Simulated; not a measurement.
Start of a relaxation of LiZr4N3:

```cif
data_structure
_symmetry_space_group_name_H-M 'P 1'
_symmetry_Int_Tables_number 1
_cell_length_a 3.4758
_cell_length_b 3.4758
_cell_length_c 9.0630
_cell_angle_alpha 90.000
_cell_angle_beta 90.000
_cell_angle_gamma 120.000
_cell_volume 94.82
loop_
_atom_site_label
_atom_site_type_symbol
_atom_site_fract_x
_atom_site_fract_y
_atom_site_fract_z
_atom_site_occupancy
Li1 Li 0.00000 0.00000 0.00000 1
Zr1 Zr 0.33333 0.66667 0.85982 1
Zr2 Zr 0.33333 0.66667 0.37591 1
Zr3 Zr 0.66667 0.33333 0.14018 1
Zr4 Zr 0.66667 0.33333 0.62409 1
N1 N 0.00000 0.00000 0.50000 1
N2 N 0.00000 0.00000 0.26041 1
N3 N 0.00000 0.00000 0.73959 1
```

Level of theory: DFT PBE, scalar-relativistic, plane waves, PAW. Cutoff 420 eV, Gaussian smearing, Γ-centred meshes. Cell and atoms relax first on a coarse mesh, the cell is then made exact in the group found at 0.06 to 0.08 Å, and last on a converged mesh; the steps can't lower the symmetry of their start. No spin polarisation.

A guess keeps its type if space group and coordination stay and the shape of the cell changes little (axis ratios within about 15 %, angles within 6°); the volume may change.

Task: Does it keep its structure type, or change into something else?

Result: It doesn't keep its type. The symmetry stays P-3m1 (No. 164). The volume per atom grows by 26.1 %, from 11.9 to 15.0 Å³. The shortest distance goes from 2.17 Å (N–N) to 2.22 Å (Zr–N). The ratio c/a of the conventional cell changes by a factor of 1.58. Counting neighbours within 15 % of an atom's shortest distance, the start has Li 8, N 8, Zr 6 and the end Li 12, N 6, Zr 3/6. In detail, at the end Li is surrounded by 6 Li at 3.22 Å and 6 Zr at 3.24 Å; Zr on its first site is surrounded by 3 N at 2.22 Å, 9 Zr at 3.19–3.22 Å and 3 Li at 3.24 Å; N on a site of symmetry -3m has 6 Zr at 2.33 Å; 2 more sites not described.

```cif
data_structure
_symmetry_space_group_name_H-M 'P-3m1'
_symmetry_Int_Tables_number 164
_cell_length_a 3.2234
_cell_length_b 3.2234
_cell_length_c 13.2918
_cell_angle_alpha 90.000
_cell_angle_beta 90.000
_cell_angle_gamma 120.000
_cell_volume 119.60
loop_
_atom_site_label
_atom_site_type_symbol
_atom_site_symmetry_multiplicity
_atom_site_Wyckoff_symbol
_atom_site_fract_x
_atom_site_fract_y
_atom_site_fract_z
_atom_site_occupancy
Li1 Li 1 a 0.00000 0.00000 0.00000 1
Zr1 Zr 2 d 0.33333 0.66667 0.80069 1
Zr2 Zr 2 d 0.33333 0.66667 0.39447 1
N1 N 1 b 0.00000 0.00000 0.50000 1
N2 N 2 c 0.00000 0.00000 0.29030 1
```

The zero of energy is the elements' standard structures at the same level (N₂ as a molecule); no fitted shifts are applied.

Task: At what energy does it end?

Result: −1.19 eV/atom.

The last run used a 12×12×4 mesh (in the run's order of axes) for its 8-atom cell and Gaussian smearing of 0.10 eV. A later test with randomly moved atoms came back to the same energy, though modes that don't fit the test's cell weren't probed. Another cell of the same search, in R-3m, lies 56 meV/atom lower, so this cell isn't the stable form at this level.

In counts of neighbours, a slash parts the counts of unlike sites.

Wall-clock times with 8 atoms in the input, where recorded: PBE single point, 9.7 s; PBE cell relaxation (3 runs), 28 s to 2.7 min each. They ran on one thread of Intel Xeon 6975P-C (Granite Rapids). Launch command: `dft run input.yaml --threads 1 --pin off --max-ram 2560MiB --backend cpu --events-out ev --progress --plain --runs-dir out`. Each time covers all that its run computed. The hosts were shared with other jobs. The program was a development build.
